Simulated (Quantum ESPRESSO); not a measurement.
# LiF (Griceite): phonons by linear response, part 3 of 5

How does LiF (Griceite) vibrate, and is this structure a minimum?

Quantum ESPRESSO 7.5; DFT PBE, scalar-relativistic, plane waves, PseudoDojo norm-conserving pseudopotentials.

So far, highest frequency (cm⁻¹): step 7 (dispersion) 623.

**9. Modes with the sum rule**

A rigid shift of the crystal must cost nothing, but grids and finite bases break this; the acoustic sum rule is imposed before the matrix is diagonalised again. With Born charges the intensities follow, and the static dielectric tensor.

Contents of dynmat.in:

```
&INPUT
  fildyn = 'x.dyn1'
  asr    = 'simple'
  fileig = 'dynmat.eig'
  lperm  = .true.
/
```

The run is started by

```sh
> dynmat.x -in dynmat.in > dynmat.out
```

Numbers of over 12 decimals in the logs are rounded to 6 here.

Output:

```text
[banner, memory and clock lines left out]
Program DYNMAT v.7.5

     Reading Dynamical Matrix from file x.dyn1
     ...Force constants read
     ...epsilon and Z* read
     A direction for q was not specified:TO-LO splitting will be absent

     Polarizability (A^3 units)
     multiply by 0.741849 for Clausius-Mossotti correction
         1.391255    0.000000    0.000000
         0.000000    1.391255   -0.000000
        -0.000000   -0.000000    1.391255

     IR activities are in (D/A)^2/amu units

# mode   [cm-1]    [THz]      IR
    1     -0.00   -0.0000    0.0000
    2     -0.00   -0.0000    0.0000
    3     -0.00   -0.0000    0.0000
    4    270.40    8.1063    5.0486
    5    270.40    8.1063    5.0486
    6    270.40    8.1063    5.0486

Electronic dielectric permittivity tensor (relative, adimensional)
         2.043951    0.000000    0.000000
         0.000000    2.043951   -0.000000
        -0.000000   -0.000000    2.043951

 ... with zone-center polar mode contributions
        10.838002    0.000000   -0.000000
         0.000000   10.838002   -0.000000
        -0.000000   -0.000000   10.838002
```

Run time: 0.66 s. Hardware: 1 thread of Intel Xeon Platinum 8375C at 2.90GHz (Ice Lake), shared host.

Numbers from this step:

```
highest optical zone-centre mode (no LO-TO term) : 270.4 cm⁻¹
lowest optical zone-centre mode                  : 270.4 cm⁻¹
mean static dielectric constant                  : 10.84
```

Unit eigenvectors of the mass-weighted matrix after the sum rule; no LO-TO term. Modes at Γ, with each element's share of the kinetic energy:

| mode | frequency (cm⁻¹) | symmetry | Li % | F % |
| --- | --- | --- | --- | --- |
| 1 | 0.0 | acoustic | 27 | 73 |
| 2 | 0.0 | acoustic | 27 | 73 |
| 3 | 0.0 | acoustic | 27 | 73 |
| 4 | 270.4 | T1u | 73 | 27 |
| 5 | 270.4 | T1u | 73 | 27 |
| 6 | 270.4 | T1u | 73 | 27 |

Displacements in mode 6 (270.4 cm⁻¹), the largest set to 1:
```
Li1  0.00  1.00  0.00
F2   0.00 -0.37  0.00
```

Degenerate modes summed, no LO-TO term. Lines of the infrared spectrum (strongest = 100):

```
position (cm⁻¹)  lines merged  label  IR intensity, relative
            270             3    T1u                     100
```

Static dielectric tensor (ions relaxed, fixed cell):

```
10.84  0.00  0.00
 0.00 10.84  0.00
 0.00  0.00 10.84
```

The rule moves no optical mode by more than 0.2 cm⁻¹.

**10. A frozen mode**

The atoms are moved along one mode, by 0.015 Å at most in any Cartesian component, and the restoring forces give its frequency without the response code: a check of the response kernel of this functional.

Contents of frozen.in:

```
&CONTROL
  calculation = 'scf'
  prefix      = 'x'
  outdir      = './tmp'
  pseudo_dir  = './pseudo'
  tprnfor     = .true.
/
&SYSTEM
  ibrav       = 0
  nat         = 2
  ntyp        = 2
  ecutwfc     = 92.0
  occupations = 'fixed'
  nbnd        = 7
/
&ELECTRONS
  conv_thr         = 1.0d-11
  mixing_beta      = 0.7
  electron_maxstep = 100
/
ATOMIC_SPECIES
 Li      6.9400  Li.upf
 F      18.9984  F.upf
CELL_PARAMETERS angstrom
    -2.030652048    0.000000000    2.030652048
     0.000000000    2.030652048    2.030652048
    -2.030652048    2.030652048    0.000000000
ATOMIC_POSITIONS crystal
 Li    -0.003693395   0.003693395   0.003693395
 F      0.501349327   0.498650673   0.498650673
K_POINTS automatic
 12 12 12 0 0 0
```

The run is started by

```sh
> OMP_NUM_THREADS=1 mpirun -n 4 pw.x -nk 4 -in frozen.in > frozen.out
```

Output:

```text
[banner, memory and clock lines left out]
Program PWSCF v.7.5

     Message from routine setup:
     using ibrav=0 with symmetry is DISCOURAGED, use correct ibrav instead

     G-vector sticks info

     bravais-lattice index     =            0
     lattice parameter (alat)  =       5.4269  a.u.
     unit-cell volume          =     113.0142 (a.u.)^3
     number of atoms/cell      =            2
     number of atomic types    =            2
     number of electrons       =        10.00
     number of Kohn-Sham states=            7
     kinetic-energy cutoff     =      92.0000  Ry
     charge density cutoff     =     368.0000  Ry
     scf convergence threshold =      1.0E-11
     mixing beta               =       0.7000
     number of iterations used =            8  plain     mixing
     Exchange-correlation= PBE
                           (   1   4   3   4   0   0   0)

     celldm(1)=   5.426870  celldm(2)=   0.000000  celldm(3)=   0.000000
     celldm(4)=   0.000000  celldm(5)=   0.000000  celldm(6)=   0.000000

     crystal axes: (cart. coord. in units of alat)
               a(1) = (  -0.707107   0.000000   0.707107 )
               a(2) = (   0.000000   0.707107   0.707107 )
               a(3) = (  -0.707107   0.707107   0.000000 )

     reciprocal axes: (cart. coord. in units 2 pi/alat)
               b(1) = ( -0.707107 -0.707107  0.707107 )
               b(2) = (  0.707107  0.707107  0.707107 )
               b(3) = ( -0.707107  0.707107 -0.707107 )

     PseudoPot. # 1 for Li read from file:
     ./pseudo/Li.upf
     Pseudo is Norm-conserving, Zval =  3.0
     Using radial grid of 1944 points,  4 beta functions with:
                l(1) =   0
                l(2) =   0
                l(3) =   1
                l(4) =   1

     PseudoPot. # 2 for F  read from file:
     ./pseudo/F.upf
     Pseudo is Norm-conserving + core correction, Zval =  7.0
     Using radial grid of  832 points,  5 beta functions with:
                l(1) =   0
                l(2) =   0
                l(3) =   1
                l(4) =   1
                l(5) =   2

     atomic species   valence    mass     pseudopotential
     Li                3.00     6.94000     Li( 1.00)
     F                 7.00    18.99840     F ( 1.00)

      8 Sym. Ops. (no inversion) found

   Cartesian axes

     site n.     atom                  positions (alat units)
         1        Li     tau(   1) = (   0.0000000   0.0052232   0.0000000  )
         2        F      tau(   2) = (  -0.7071068   0.7051985   0.7071068  )

     number of k points=   163

     Number of k-points >= 100: set verbosity='high' to print them.

     Dense  grid:    13539 G-vectors     FFT dimensions: (  36,  36,  36)

     Initial potential from superposition of free atoms

     starting charge       9.9954, renormalised to      10.0000
     Starting wfcs are    6 randomized atomic wfcs +    1 random wfcs

     per-process dynamical memory:    21.0 Mb

     Self-consistent Calculation

     iteration #  1     ecut=    92.00 Ry     beta= 0.70
     Davidson diagonalization with overlap
     ethr =  1.00E-02,  avg # of iterations =  3.6

     total energy              =     -63.93347090 Ry
     estimated scf accuracy    <       0.12093265 Ry

     iteration #  2     ecut=    92.00 Ry     beta= 0.70
     Davidson diagonalization with overlap
     ethr =  1.21E-03,  avg # of iterations =  2.0

     total energy              =     -63.96742321 Ry
     estimated scf accuracy    <       0.07421454 Ry

     iteration #  3     ecut=    92.00 Ry     beta= 0.70
     Davidson diagonalization with overlap
     ethr =  7.42E-04,  avg # of iterations =  2.0

     total energy              =     -63.98239526 Ry
     estimated scf accuracy    <       0.00061859 Ry

     iteration #  4     ecut=    92.00 Ry     beta= 0.70
     Davidson diagonalization with overlap
     ethr =  6.19E-06,  avg # of iterations =  3.3

     total energy              =     -63.98248134 Ry
     estimated scf accuracy    <       0.00005379 Ry

     iteration #  5     ecut=    92.00 Ry     beta= 0.70
     Davidson diagonalization with overlap
     ethr =  5.38E-07,  avg # of iterations =  1.7

     total energy              =     -63.98248822 Ry
     estimated scf accuracy    <       0.00000107 Ry

     iteration #  6     ecut=    92.00 Ry     beta= 0.70
     Davidson diagonalization with overlap
     ethr =  1.07E-08,  avg # of iterations =  2.0

     total energy              =     -63.98248870 Ry
     estimated scf accuracy    <       0.00000016 Ry

     iteration #  7     ecut=    92.00 Ry     beta= 0.70
     Davidson diagonalization with overlap
     ethr =  1.61E-09,  avg # of iterations =  1.0

     total energy              =     -63.98248870 Ry
     estimated scf accuracy    <       0.00000002 Ry

     iteration #  8     ecut=    92.00 Ry     beta= 0.70
     Davidson diagonalization with overlap
     ethr =  1.68E-10,  avg # of iterations =  2.0

     total energy              =     -63.98248871 Ry
     estimated scf accuracy    <          2.0E-09 Ry

     iteration #  9     ecut=    92.00 Ry     beta= 0.70
     Davidson diagonalization with overlap
     ethr =  1.95E-11,  avg # of iterations =  1.2

     total energy              =     -63.98248871 Ry
     estimated scf accuracy    <          1.1E-10 Ry

     iteration # 10     ecut=    92.00 Ry     beta= 0.70
     Davidson diagonalization with overlap
     ethr =  1.10E-12,  avg # of iterations =  2.0

     End of self-consistent calculation

     Number of k-points >= 100: set verbosity='high' to print the bands.

     highest occupied, lowest unoccupied level (ev):     0.7136    9.6102

!    total energy              =     -63.98248871 Ry
     estimated scf accuracy    <          1.6E-12 Ry

     The total energy is the sum of the following terms:
     one-electron contribution =     -25.66056676 Ry
     hartree contribution      =      16.88368204 Ry
     xc contribution           =     -14.59428354 Ry
     ewald contribution        =     -40.61132045 Ry

     convergence has been achieved in  10 iterations

     Forces acting on atoms (cartesian axes, Ry/au):

     atom    1 type  1   force =     0.00000000   -0.00109265    0.00000000
     atom    2 type  2   force =    -0.00000000    0.00109265   -0.00000000

     Total force =     0.001545     Total SCF correction =     0.000000

     XML data file, charge density, pseudopotentials, collected wavefunctions
```

It took 9.4 s on 4 MPI ranks; 37 s of CPU time.

Read from the output:

```yaml
frequency_from_the_forces: 270.9 cm⁻¹
frequency_from_linear_response: 270.4 cm⁻¹
```

The forces give 270.9 cm⁻¹ against 270.4 cm⁻¹ from linear response after the sum rule.

**11. Sum rules set otherwise (asr no)**

Without the rule the raw error of the acoustic modes shows.

Contents of dynmat.in:

```
&INPUT
  fildyn = 'x.dyn1'
  asr    = 'no'
  fileig = 'dynmat.eig'
  lperm  = .true.
/
```

The run is started by

```sh
> dynmat.x -in dynmat.in > dynmat.out
```

Output:

```text
[banner, memory and clock lines left out]
Program DYNMAT v.7.5

     Reading Dynamical Matrix from file x.dyn1
     ...Force constants read
     ...epsilon and Z* read
     A direction for q was not specified:TO-LO splitting will be absent

     Polarizability (A^3 units)
     multiply by 0.741849 for Clausius-Mossotti correction
         1.391255    0.000000    0.000000
         0.000000    1.391255   -0.000000
        -0.000000   -0.000000    1.391255

     IR activities are in (D/A)^2/amu units

# mode   [cm-1]    [THz]      IR
    1     -7.43   -0.2227    0.0000
    2     -7.43   -0.2227    0.0000
    3     -7.43   -0.2227    0.0000
    4    270.22    8.1009    5.0486
    5    270.22    8.1009    5.0486
    6    270.22    8.1009    5.0486

Electronic dielectric permittivity tensor (relative, adimensional)
         2.043951    0.000000    0.000000
         0.000000    2.043951   -0.000000
        -0.000000   -0.000000    2.043951

 ... with zone-center polar mode contributions
        10.849565    0.000000    0.000000
         0.000000   10.849565    0.000000
         0.000000    0.000000   10.849565
```

The job ended after 0.63 s (1 thread).

Read from the output:

- highest optical zone-centre mode (no LO-TO term): 270.2 cm⁻¹
- lowest optical zone-centre mode: 270.2 cm⁻¹
- mean static dielectric constant: 10.85

Zone-centre frequencies as printed; negative means imaginary. Modes:

```csv
mode,frequency (cm⁻¹)
1,-7.43
2,-7.43
3,-7.43
4,270.2
5,270.2
6,270.2
```

Against the first rule no mode moves by more than 7.5 cm⁻¹.

**12. Sum rules set otherwise (asr crystal)**

The rule can be imposed in more than one way; the choices should agree where the raw error is small.

Contents of dynmat.in:

```
&INPUT
  fildyn = 'x.dyn1'
  asr    = 'crystal'
  fileig = 'dynmat.eig'
  lperm  = .true.
/
```

The run is started by

```sh
> dynmat.x -in dynmat.in > dynmat.out
```

Output:

```text
[banner, memory and clock lines left out]
Program DYNMAT v.7.5

     Reading Dynamical Matrix from file x.dyn1
     ...Force constants read
     ...epsilon and Z* read
     Acoustic Sum Rule: || Z*(ASR) - Z*(orig)|| =    8.280932E-06
     Acoustic Sum Rule: ||dyn(ASR) - dyn(orig)||=    9.623482E-05
     A direction for q was not specified:TO-LO splitting will be absent

     Polarizability (A^3 units)
     multiply by 0.741849 for Clausius-Mossotti correction
         1.391255    0.000000    0.000000
         0.000000    1.391255   -0.000000
        -0.000000   -0.000000    1.391255

     IR activities are in (D/A)^2/amu units

# mode   [cm-1]    [THz]      IR
    1     -0.00   -0.0000    0.0000
    2     -0.00   -0.0000    0.0000
    3      0.00    0.0000    0.0000
    4    270.27    8.1024    5.0486
    5    270.27    8.1024    5.0486
    6    270.27    8.1024    5.0486

Electronic dielectric permittivity tensor (relative, adimensional)
         2.043951    0.000000    0.000000
         0.000000    2.043951   -0.000000
        -0.000000   -0.000000    2.043951

 ... with zone-center polar mode contributions
        10.846471   -0.000000    0.000000
        -0.000000   10.846471   -0.000000
         0.000000   -0.000000   10.846471
```

Wall time 0.63 s (1 thread).

Read from the output:

```yaml
highest_optical_zone_centre_mode_no_lo_to_term: 270.3 cm⁻¹
lowest_optical_zone_centre_mode: 270.3 cm⁻¹
```

Zone-centre frequencies as printed; negative means imaginary. Modes:

```csv
mode,frequency (cm⁻¹)
1,0
2,0
3,0
4,270.3
5,270.3
6,270.3
```

Against the first rule no mode moves by more than 0.2 cm⁻¹.

**13. Modes along a direction of q (1 0 0)**

A longitudinal polar mode sets up a macroscopic field that stiffens it; the term hangs on the direction from which q goes to zero.

Contents of dynmat.in:

```
&INPUT
  fildyn = 'x.dyn1'
  asr    = 'simple'
  fileig = 'dynmat.eig'
  q(1)   = 1.0
  q(2)   = 0.0
  q(3)   = 0.0
/
```

The run is started by

```sh
> dynmat.x -in dynmat.in > dynmat.out
```

Output:

```text
[banner, memory and clock lines left out]
Program DYNMAT v.7.5

     Reading Dynamical Matrix from file x.dyn1
     ...Force constants read
     ...epsilon and Z* read

     Polarizability (A^3 units)
     multiply by 0.741849 for Clausius-Mossotti correction
         1.391255    0.000000    0.000000
         0.000000    1.391255   -0.000000
        -0.000000   -0.000000    1.391255

     IR activities are in (D/A)^2/amu units

# mode   [cm-1]    [THz]      IR
    1     -0.00   -0.0000    0.0000
    2     -0.00   -0.0000    0.0000
    3      0.00    0.0000    0.0000
    4    270.40    8.1063    5.0486
    5    270.40    8.1063    5.0486
    6    622.64   18.6664    5.0486
```

It took 0.63 s on 1 thread.

Read from the output:

| Quantity | Value |
| --- | --- |
| highest mode moved by the LO-TO term | 622.6 cm⁻¹ |

Zone-centre frequencies as printed; negative means imaginary. Modes:

```
mode  frequency (cm⁻¹)
   1                 0
   2                 0
   3                 0
   4             270.4
   5             270.4
   6             622.6
```

The field moves one mode, from 270 to 623 cm⁻¹; the others stay.

**14. The dispersion under another sum rule (asr all)**

The sum rule corrects the force constants themselves, so it can shift branches at any wavevector, low ones most.

Contents of matdyn.in:

```
&INPUT
  asr              = 'all'
  flfrc            = 'x.fc'
  flfrq            = 'x.freq'
  flvec            = 'x.modes'
  q_in_band_form   = .true.
  q_in_cryst_coord = .true.
/
8
  0.0000000   0.0000000   0.0000000   8  ! GAMMA
 -0.0000000   0.5000000   0.5000000   8  ! X
 -0.0000000   0.6250000   0.3750000   1  ! U
 -0.3750000   0.3750000  -0.0000000   8  ! K
  0.0000000   0.0000000   0.0000000   8  ! GAMMA
 -0.0000000   0.5000000  -0.0000000   8  ! L
 -0.2500000   0.5000000   0.2500000   8  ! W
 -0.0000000   0.5000000   0.5000000   1  ! X
```

The run is started by

```sh
> matdyn.x -in matdyn.in > matdyn.out
```

Output:

```text
[banner, memory and clock lines left out]
Program MATDYN v.7.5

 mass for atomic type   1 not given; uses mass from file x.fc
 mass for atomic type   2 not given; uses mass from file x.fc

     WARNING: To use asr = 'all' for infrared-active solids, i.e., solids with nonzero
     Born effective charge, one must set read_lr = .true. in the matdyn.x input. Also,
     the flfrc file must have been constructed with write_lr = .true. in the q2r.x input.
     If the system is infrared inactive and you have nonzero Born effective charge due to
     numerical noise, you can ignore this warning.

 Norm of the difference between old and new effective charges:    8.372e-17

 Huang before:    1   1   1   2,   residual stress:  -5.8805e-12
 Huang before:    1   1   1   3,   residual stress:   9e-16
 Huang before:    1   1   2   2,   residual stress:  -2.25017e-11
 Huang before:    1   1   2   3,   residual stress:   4.33626e-11
 Huang before:    1   1   3   3,   residual stress:  -9.8e-15
 Huang before:    1   2   1   3,   residual stress:   0.000000
 Huang before:    1   2   2   2,   residual stress:  -1.1267e-12
 Huang before:    1   2   2   3,   residual stress:   0.000000
 Huang before:    1   2   3   3,   residual stress:  -4.33647e-11
 Huang before:    1   3   2   2,   residual stress:  -8e-16
 Huang before:    1   3   2   3,   residual stress:  -0.000000
 Huang before:    1   3   3   3,   residual stress:  -2.9e-15
 Huang before:    2   2   2   3,   residual stress:   1.1256e-12
 Huang before:    2   2   3   3,   residual stress:   2.24662e-11
 Huang before:    2   3   3   3,   residual stress:   5.8819e-12

 Norm of the difference between old and new force-constants:   1.20294e-05

   You are using asr="all", please consider citing C. Lin, S. Ponc\'e and N. Marzari, npj Comput Mater 8, 236 (2022).
```

Wall time 0.66 s (1 thread).

At the labelled points the branches move by no more than 0.1 cm⁻¹. The log warns that this rule wants the long-range part of the force constants stored apart (write_lr, read_lr) in a polar crystal, which was not done.

**15. Ground state, volume × 0.97**

Bonds stiffen under compression, so frequencies follow the volume; the atoms are not relaxed anew.

Contents of scf.in:

```
&CONTROL
  calculation = 'scf'
  prefix      = 'x'
  outdir      = './tmp'
  pseudo_dir  = './pseudo'
  tprnfor     = .true.
  tstress     = .true.
/
&SYSTEM
  ibrav       = 0
  nat         = 2
  ntyp        = 2
  ecutwfc     = 92.0
  occupations = 'fixed'
  nbnd        = 7
/
&ELECTRONS
  conv_thr         = 1.0d-12
  mixing_beta      = 0.7
  electron_maxstep = 100
/
ATOMIC_SPECIES
 Li      6.9400  Li.upf
 F      18.9984  F.upf
CELL_PARAMETERS angstrom
    -2.010139009    0.000000000    2.010139009
     0.000000000    2.010139009    2.010139009
    -2.010139009    2.010139009    0.000000000
ATOMIC_POSITIONS crystal
 Li     0.000000000   0.000000000   0.000000000
 F      0.500000000   0.500000000   0.500000000
K_POINTS automatic
 12 12 12 0 0 0
```

The run is started by

```sh
> OMP_NUM_THREADS=1 mpirun -n 4 pw.x -nk 4 -in scf.in > scf.out
```

Output:

```text
[banners, grids, parts of the stress and lines that vanish by symmetry left out]
[banner, memory and clock lines left out]
Program PWSCF v.7.5

[...]
kinetic-energy cutoff     =      92.0000  Ry
     charge density cutoff     =     368.0000  Ry
     scf convergence threshold =      1.0E-12
[...]
Exchange-correlation= PBE
                           (   1   4   3   4   0   0   0)
[...]
48 Sym. Ops., with inversion, found
[...]
number of k points=    72
[...]
End of self-consistent calculation
[...]
highest occupied, lowest unoccupied level (ev):     0.9530   10.1191
!    total energy              =     -63.98226319 Ry
[...]
convergence has been achieved in  12 iterations
[...]
atom    1 type  1   force =     0.00000000    0.00000000   -0.00000000
     atom    2 type  2   force =    -0.00000000   -0.00000000    0.00000000
     Total force =     0.000000     Total SCF correction =     0.000000
[...]
total   stress  (Ry/bohr**3)                   (kbar)     P=       21.76
[...]
XML data file, charge density, pseudopotentials, collected wavefunctions
```

Elapsed: 9.8 s, on 4 MPI ranks.

This step gave:

```
volume per atom   : 8.122 Å³
pressure          : 2.176 GPa
gap on the k-mesh : 9.166 eV
```

(Part 3 of 5 ends here.)

[Host names and launcher messages were left out of these logs when they were recorded.]

[Logs are printed without paths, hosts, clocks, repeated set-up lines and the standing remarks that a program may print on its own settings, such as how far it seeks lower states.]

[Hosts, paths, dates, database ids (printed as entryN), source tags and the programs' standing remarks are cut or masked in the printed files.]
